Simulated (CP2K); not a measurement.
# How the settings of CP2K move a run on C

Simulated with CP2K 2026.2. This is a test of settings. The cell was built from a prototype and was relaxed with r2SCAN in plane waves (unnamed code). Not every such cell is a known phase. All runs are without spin polarisation.

Space group Fd-3m (No. 227), cubic; a = 3.560 Å in the conventional setting, 5.64 Å³ an atom. Around C lie 4 C at 1.54 Å.

The base run uses PBE in the DZVP-MOLOPT-SR basis.

```
&GLOBAL
 PROJECT run
 RUN_TYPE ENERGY_FORCE
 PRINT_LEVEL LOW
&END GLOBAL
&FORCE_EVAL
 METHOD QS
 STRESS_TENSOR ANALYTICAL
 &DFT
  BASIS_SET_FILE_NAME BASIS_MOLOPT
  POTENTIAL_FILE_NAME GTH_POTENTIALS
  &QS
   EXTRAPOLATION USE_GUESS
  &END QS
  &MGRID
   CUTOFF 350
   REL_CUTOFF 50
  &END MGRID
  &XC
   &XC_FUNCTIONAL PBE
   &END XC_FUNCTIONAL
  &END XC
  &KPOINTS
   SCHEME MONKHORST-PACK 5 5 5
   SYMMETRY F
   FULL_GRID F
  &END KPOINTS
  &SCF
   ADDED_MOS 8
   EPS_SCF 1e-6
   MAX_SCF 80
   &DIAGONALIZATION
   &END DIAGONALIZATION
   &MIXING
    METHOD BROYDEN_MIXING
    ALPHA 0.3
   &END MIXING
   &SMEAR
    METHOD FERMI_DIRAC
    ELECTRONIC_TEMPERATURE [K] 232
   &END SMEAR
   &PRINT
    &ITERATION_INFO
    &END ITERATION_INFO
   &END PRINT
  &END SCF
  &PRINT
   &BAND_STRUCTURE
    FILE_NAME bands.bs
    ADDED_MOS 6
    &KPOINT_SET
     UNITS B_VECTOR
     SPECIAL_POINT 0.00000000 0.00000000 0.00000000
     NPOINTS 0
    &END KPOINT_SET
    &KPOINT_SET
     UNITS B_VECTOR
     SPECIAL_POINT 0.50000000 0.00000000 0.50000000
     NPOINTS 0
    &END KPOINT_SET
    &KPOINT_SET
     UNITS B_VECTOR
     SPECIAL_POINT 0.62500000 0.25000000 0.62500000
     NPOINTS 0
    &END KPOINT_SET
    &KPOINT_SET
     UNITS B_VECTOR
     SPECIAL_POINT 0.37500000 0.37500000 0.75000000
     NPOINTS 0
    &END KPOINT_SET
    &KPOINT_SET
     UNITS B_VECTOR
     SPECIAL_POINT 0.50000000 0.50000000 0.50000000
     NPOINTS 0
    &END KPOINT_SET
    &KPOINT_SET
     UNITS B_VECTOR
     SPECIAL_POINT 0.50000000 0.25000000 0.75000000
     NPOINTS 0
    &END KPOINT_SET
    &KPOINT_SET
     UNITS B_VECTOR
     SPECIAL_POINT 0.00000000 0.36328100 0.36328100
     NPOINTS 0
    &END KPOINT_SET
   &END BAND_STRUCTURE
  &END PRINT
 &END DFT
 &SUBSYS
  &CELL
   A 2.51747570 0.00000000 0.00000000
   B 1.25873785 2.18019791 0.00000000
   C 1.25873785 0.72673264 2.05551031
  &END CELL
  &COORD
   SCALED
   C -0.00000000 0.00000000 0.00000000
   C 0.25000000 0.25000000 0.25000000
  &END COORD
  &KIND C
   BASIS_SET DZVP-MOLOPT-SR-GTH
   POTENTIAL GTH-PBE
  &END KIND
 &END SUBSYS
 &PRINT
  &STRESS_TENSOR
  &END STRESS_TENSOR
  &FORCES
  &END FORCES
 &END PRINT
&END FORCE_EVAL
```

Command: `cp2k.psmp -i run.inp`. It took 9.8 s on 2 threads of Intel(R) Xeon(R) 6975P-C (Granite Rapids), with other jobs on the host, peak memory 0.24 GiB.

It converged with a gap of 4.28 eV and a pressure of 5.75 GPa (positive in compression). Pressures on CP2K's grid carry noise of some tenths of a GPa.

Each further run moved one setting: ELECTRONIC_TEMPERATURE (smearing temperature in K); CUTOFF (density grid cutoff in Ry); REL_CUTOFF (grid cutoff relative to the Gaussians, in Ry); KPOINTS (Monkhorst-Pack mesh). Changes are from the base run, which isn't itself converged in every setting; energies of another Hamiltonian, functional, basis or charge aren't compared, and those at a high electronic temperature are mostly its entropy term. CP2K's gap is over the listed points.

```json
{"setting": "ELECTRONIC_TEMPERATURE = 3000", "how it ended": "converged", "gap change (eV)": "0.00", "energy change (meV/atom)": "0.0", "pressure change (GPa)": "0.00", "time (s)": "9.7"}
{"setting": "CUTOFF = 200", "how it ended": "converged", "gap change (eV)": "0.00", "energy change (meV/atom)": "-0.4", "pressure change (GPa)": "0.05", "time (s)": "11"}
{"setting": "REL_CUTOFF = 30", "how it ended": "converged", "gap change (eV)": "0.00", "energy change (meV/atom)": "-0.1", "pressure change (GPa)": "0.01", "time (s)": "6.7"}
{"setting": "KPOINTS = 4x4x4", "how it ended": "converged", "gap change (eV)": "0.00", "energy change (meV/atom)": "-17.0", "pressure change (GPa)": "-0.30", "time (s)": "7.2"}
{"setting": "ELECTRONIC_TEMPERATURE = 1000", "how it ended": "converged", "gap change (eV)": "0.00", "energy change (meV/atom)": "0.0", "pressure change (GPa)": "0.00", "time (s)": "8"}
{"setting": "CUTOFF = 30 (poor on purpose)", "how it ended": "converged", "gap change (eV)": "-0.06", "energy change (meV/atom)": "404.4", "pressure change (GPa)": "-50.02", "time (s)": "9.6"}
```

ELECTRONIC_TEMPERATURE = 3000 changes nothing that matters here. CUTOFF = 200 changes nothing that matters here. REL_CUTOFF = 30 changes nothing that matters here. ELECTRONIC_TEMPERATURE = 1000 changes nothing that matters here.
